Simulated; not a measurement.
An ordered 4-atom cell of Sn2TeS on the rocksalt lattice (R-3m) was put through the program (plane waves). The cell was relaxed beforehand with r2SCAN.

The cell given to it:
```
CELL_PARAMETERS angstrom
2.15684 1.24525 6.97779
-2.15684 1.24525 6.97779
0.00000 -2.49050 6.97779
ATOMIC_POSITIONS crystal
S 0.00000 0.00000 0.00000
Te 0.50000 0.50000 0.50000
Sn 0.25895 0.25895 0.25895
Sn 0.74105 0.74105 0.74105
```

What the program printed (shortened):
```
scf.n_extra_bands = 10 over 50 filled bands (N_el = 50.0): the run solves 60 bands
Pseudopotential: S, paw_fr, valence charge 6, recommended cutoff 420 eV
Pseudopotential: Te, paw_fr, valence charge 16, recommended cutoff 420 eV
Pseudopotential: Sn, paw_fr, valence charge 14, recommended cutoff 420 eV
Crystal: 4 atoms, lattice volume = 112.446 Å³
Basis set: ecut = 420 eV, 2171 PW (Γ), FFT grids on a1−a3, a2−a3, a3
Bands: 60, of which v1, the nominal top of the filled ones, is band 50 counted from 1 (49 counted from 0)
Symmetry: 12 space group operations + 12 with time reversal
Magnetic group: BNS 166.98 (UNI 1328)
k-points: 65 of 512
Projection manifold: j_resolved (fully-relativistic pseudo-atomic orbitals)
preconditioner: auto → Resta (q_TF=auto, 2.384 Å⁻¹)  ε∞=4.8  [insulator: Δε(μ)=0.249 eV  σ=0.020 eV  ℏωp=15.7 eV]
SCF 1 converged in 8 iterations: F = -19938.741584 eV  dr2 = 2.57e-8
Free energy (F): -19938.741584 eV
Fermi energy:    9.194252 eV
--- Forces (eV/Å), atoms counted from 1 ---
  atom   1  S       0.00000      0.00000      0.00000
  atom   2  Te      0.00000      0.00000      0.00000
  atom   3  Sn      0.00000      0.00000      0.02314
  atom   4  Sn      0.00000      0.00000    -0.02314
--- Stress (GPa, compression-positive) ---
        0.908581       0.000000       0.000000
        0.000000       0.908581       0.000000
        0.000000       0.000000       0.982591
  P = ⅓ Tr σ = 0.9333 GPa (9.333 kbar)
--- Band table (eV; the first three rows and the last of 65) ---
  k-point 0: bands = […, 6.7019, 6.7019, 7.3988, 7.3988, 7.9019, 7.9019, 9.0798, 9.0798, 9.3834, 9.3834, 9.7522, 9.7522, 10.0518, 10.0518, …]
  k-point 1: bands = […, 6.6167, 6.6167, 7.2334, 7.2334, 7.5664, 7.5664, 8.2374, 8.2374, 9.9461, 9.9461, 10.3364, 10.3364, 11.6081, 11.6081, …]
  k-point 2: bands = […, 6.3881, 6.3881, 6.8931, 6.8931, 7.3735, 7.3735, 8.1380, 8.1380, 10.0799, 10.0799, 10.9493, 10.9493, 11.2829, 11.2829, …]
  k-point 64: bands = […, 7.0727, 7.0727, 7.7944, 7.7944, 7.8268, 7.8268, 8.1066, 8.1066, 10.5536, 10.5536, 10.9632, 10.9632, 11.1299, 11.1299, …]
```

bands.tsv, columns around the gap (it counts bands from 0):
```tsv
# k_distance	band_40	band_41	band_42	band_43	band_44	band_45	band_46	band_47	band_48	band_49	band_50	band_51	band_52	band_53	band_54	band_55	band_56	band_57
# fermi_ev = 9.194252
# [0, 0, 0] at k_distance = 0.000000
# [0.5, 0.5, 0.5] at k_distance = 0.450228
# [0.8121015113, 0.1878984887, 0.5] at k_distance = 1.359425
# [0.5, -0.1878984887, 0.1878984887] at k_distance = 1.678122
# [0.5, 0, 0] at k_distance = 2.225497
# [0.3439492444, -0.3439492444, 0] at k_distance = 2.749165
# [0.6560507556, 0, 0.3439492444] at k_distance = 3.054059
# [0.5, 0, 0.5] at k_distance = 3.508658
# [0.5156050756, 0, 0.4843949244] at k_distance = 3.554118
# levels_relative_to = fermi_ev
0.000	-2.950	-2.950	-2.492	-2.492	-1.795	-1.795	-1.292	-1.292	-0.114	-0.114	0.189	0.189	0.558	0.558	0.858	0.858	3.336	3.336
0.450	-2.961	-2.961	-2.122	-2.122	-1.400	-1.400	-1.367	-1.367	-1.088	-1.088	1.359	1.359	1.769	1.769	1.936	1.936	2.060	2.060
1.359	-4.719	-4.719	-3.670	-3.670	-3.275	-3.275	-1.945	-1.945	-1.792	-1.792	1.603	1.603	1.846	1.846	2.419	2.419	3.494	3.494
1.678	-4.719	-4.719	-3.670	-3.670	-3.275	-3.275	-1.945	-1.945	-1.792	-1.792	1.603	1.603	1.846	1.846	2.419	2.419	3.494	3.494
2.225	-4.108	-4.108	-3.793	-3.793	-2.844	-2.844	-2.451	-2.451	-2.432	-2.432	2.387	2.387	2.467	2.467	2.697	2.697	3.104	3.104
2.749	-4.397	-4.397	-4.017	-4.017	-3.115	-3.115	-2.292	-2.292	-1.124	-1.124	0.917	0.917	2.150	2.150	2.430	2.430	3.582	3.582
3.054	-4.397	-4.397	-4.017	-4.017	-3.115	-3.115	-2.292	-2.292	-1.124	-1.124	0.917	0.917	2.150	2.150	2.430	2.430	3.582	3.582
3.509	-4.136	-4.136	-3.819	-3.819	-2.264	-2.264	-1.886	-1.886	-0.212	-0.212	0.150	0.150	0.682	0.682	1.000	1.000	2.548	2.548
3.554	-4.109	-4.109	-3.810	-3.810	-2.294	-2.294	-1.941	-1.941	-0.178	-0.178	0.034	0.034	0.771	0.771	1.097	1.097	2.575	2.575
```
In order the rows are Γ, T, H₂, H₀, L, S₀, S₂, F, S₂–F (0.90).

Q: What input produced it? Give the YAML.

A:
```yaml
crystal:
  # lattice and atoms as above
kpoints:
  mp_grid: { grid: [8, 8, 8] }
  band_path:
    path:
      - [0.0, 0.0, 0.0]
      - [0.5, 0.5, 0.5]
      - [0.8121015113, 0.1878984887, 0.5]
      - [0.5, -0.1878984887, 0.1878984887]
      - [0.5, 0.0, 0.0]
      - [0.3439492444, -0.3439492444, 0.0]
      - [0.6560507556, 0.0, 0.3439492444]
      - [0.5, 0.0, 0.5]
      - [0.5156050756, 0.0, 0.4843949244]
    npoints: 1
hamiltonian:
  xc: pbe
scf:
  occupations: { method: fermi_dirac, width: 0.02 }
  n_extra_bands: 10
magnetization:
  noncollinear: true
  spin_orbit: true
output:
  forces: true
  stress: true
  eigenvalues: true
```
The compression on the r2SCAN cell fits PBE, which tends to larger cells. Each band holds one electron and the count is doubled, so the run is non-collinear with spin-orbit coupling. A single point prints forces and stress when the output block asks for them. The lines shown narrow the functional down without fixing it; this is the one that was run. Not every key shows in the log; this is the file that was used.

PBE+SOC shows no clear gap: PBE's bands cross or nearly cross beside S₂–F (0.90 of the way from S₂), and the 0.21 eV read at that one point says little, since a crossing moves with the functional.

Run as `dft run input.yaml --threads 2 --pin off --max-ram 2211MiB --backend cpu --events-out ev --progress --plain --runs-dir out`.

All values are calculated for a non-magnetic cell, which may be hypothetical.

Cost: 4 timed runs behind this (inputs of 4 atoms) took 34 s to 3 min of wall time each, on 2 threads (processor not recorded). Of these: PBE band structure, 34 s; r2SCAN relaxation, 2.7 min; PBE relaxation, 3 min. Each time covers all that its run computed. The program was a development build.
